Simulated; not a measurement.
## PdAu under changes of volume

One of the cells (19.279 Å³/atom); the others are scaled copies at fixed shape and fractional positions:

```
Pd Au
1.0
     0.00000    2.68140    2.68140
     2.68140    0.00000    2.68140
     2.68140    2.68140    0.00000
Pd Au
1 1
Direct
  0.00000 0.00000 0.00000
  0.50000 0.50000 0.50000
```

The cell was built by a generator and needn't be a form met in nature.

* Program: an electronic-structure code
* Functional: PBE
* Potentials or basis: built-in PAW
* Cutoff: 420 eV (not typed: the program's choice for these potentials)
* k mesh: 9 × 9 × 9
* Occupations: fermi-dirac, width 0.05 eV
* Spin: no spin polarisation

| volume (Å³/atom) | energy over the lowest point (meV/atom) | pressure (GPa) |
| --- | --- | --- |
| 18.122 | 27.76 | 8.3 |
| 18.508 | 11.68 | 5.2 |
| 18.893 | ? | ? |
| 19.279 | 0.00 | 0.0 |
| 19.665 | 2.68 | -2.1 |
| 20.050 | 10.09 | -3.9 |
| 20.436 | 21.60 | -5.5 |

**Question.** What does the run at 18.893 Å³/atom give?

**Answer.** Energy over the lowest point 2.73 meV/atom; pressure 2.4 GPa.

Worked out: A Birch-Murnaghan fit of order 3 (a polynomial in V^(-2/3)) to the other rows has its minimum at 19.27 Å³/atom with B0 = V·E''(V) = 113 GPa and B' = 5.9. It gives 2.74 meV/atom at 18.893 Å³/atom, against the run's 2.73, and -dE/dV = 2.4 GPa, against 2.4.

Energies are extrapolated to zero smearing.

Timing: 7 timed runs behind this (PBE single point; inputs of 2 atoms) took 1.1 to 1.5 s of wall time each (median 1.1 s), on one thread of Intel Xeon at 2.3 GHz. Launch command: `dft run input.yaml --threads 1 --pin off --max-ram 3584MiB --backend cpu --events-out ev --progress --plain --runs-dir out`. The hosts were shared with other jobs. The program was a development build.
